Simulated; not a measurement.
## Energy ranking of Dy2Be3O structures

Level of theory: DFT PBE, scalar-relativistic, plane waves, PAW, and for the lanthanide a 4f-in-core norm-conserving potential. Settings: cutoff 630 eV, Γ-centred meshes spaced at most about 0.3 Å⁻¹, and about 0.25 Å⁻¹ or finer for metals (2π included), Gaussian smearing. No spin polarisation.

Formation energies are uncorrected and refer to the elements' standard structures at the same level (O₂ as a molecule).

All energies are static (0 K, no zero-point motion). Larger cells and other orderings weren't all tried, so the list isn't exhaustive. For metals, differences of a few meV/atom aren't resolved.

Invented guesses were relaxed alike, and ends that match in structure were merged. ΔE counts from the first row. Coordination counts Be or Dy atoms around O (for each partner element, those within 1.25 times its shortest distance or 1.15 times the sum of covalent radii, where it is the nearest in units of that sum or under 1.3). The ends were matched against large subsets of the Crystallography Open Database and the Materials Project, so a missing match doesn't prove that a structure is unreported.

| # | reached from | type and space group | atoms | Å³/atom | coordination | ΔE (meV/atom) | gap on mesh (eV) | in databases |
| --- | --- | --- | --- | --- | --- | --- | --- | --- |
| 1 | Mg2Ni3P type (R-3m) | R-3m (No. 166) | 6 | 14.7 | O 6 | 0 | 0.00 | no match |
| 2 | random cell | P-6m2 (No. 187) | 6 | 20.6 | O 2 | 943 | 0.00 | no match |
| 3 | random cell | P-62m (No. 189) | 6 | 15.1 | O 6 | 988 | 0.00 | no match |
| 4 | SrAl2Pt3 type (P6/mmm) | P6/mmm (No. 191) | 6 | 15.5 | O 6 | 990 | 0.00 | no match |
| 5 | random cell | P4/mmm (No. 123) | 6 | 22.8 | O 4 | 1179 | 0.00 | no match |

The lowest: Space group R-3m (No. 166), trigonal, a = 3.856 Å, c = 20.539 Å. Around Dy lie 3 O at 2.59 Å, 6 Be at 2.85 Å, 3 Dy at 3.45 Å, 6 Dy at 3.86 Å, 6 Be at 3.95 Å and 1 Dy at 4.21 Å; Be is surrounded by 4 Be at 1.93 Å and 4 Dy at 2.85 Å; O has 6 Dy at 2.59 Å. Its energy over the elements is −0.64 eV/atom. It lies below the elements, which doesn't yet make it stable against other compounds or structures. An observed structure of this formula, if there is one, may be missing.

```cif
data_structure
_symmetry_space_group_name_H-M 'R-3m:H'
_symmetry_Int_Tables_number 166
_cell_length_a 3.8559
_cell_length_b 3.8559
_cell_length_c 20.5388
_cell_angle_alpha 90.000
_cell_angle_beta 90.000
_cell_angle_gamma 120.000
_cell_volume 264.45
loop_
_atom_site_label
_atom_site_type_symbol
_atom_site_symmetry_multiplicity
_atom_site_Wyckoff_symbol
_atom_site_fract_x
_atom_site_fract_y
_atom_site_fract_z
_atom_site_occupancy
Dy1 Dy 6 c 0.33333 0.66667 0.06425 1
Be1 Be 9 d 0.83333 0.66667 0.16667 1
O1 O 3 a 0.00000 0.00000 0.00000 1
```

The second: Space group P-6m2 (No. 187), hexagonal, a = 5.303 Å, c = 5.073 Å. Dy on its first site has 3 Dy at 3.06 Å and 6 Be at 3.24 Å; Dy on its second site has 2 Be at 2.54 Å, 3 Dy at 3.06 Å and 6 Be at 3.24 Å; Be on a site of symmetry 3m is surrounded by 1 O at 1.47 Å, 1 Be at 2.14 Å, 1 Be at 2.94 Å and 6 Dy at 3.24 Å; O is surrounded by 2 Be at 1.47 Å; 1 more site not described. Counting Be or Dy atoms around O, the first has O 6 and the second has O 2. Cells relaxed within their symmetry can be saddle points. Some types were kept out of the candidates beforehand, so the set may lack a known form.

The lanthanide is trivalent by construction, without f bands, f moments or other valences. The reference runs of the other elements, and any phases without the lanthanide, used 420 eV, which shifts energies against them by under 10 meV/atom. The lanthanide's reference is the lowest of its hcp, dhcp and fcc cells.
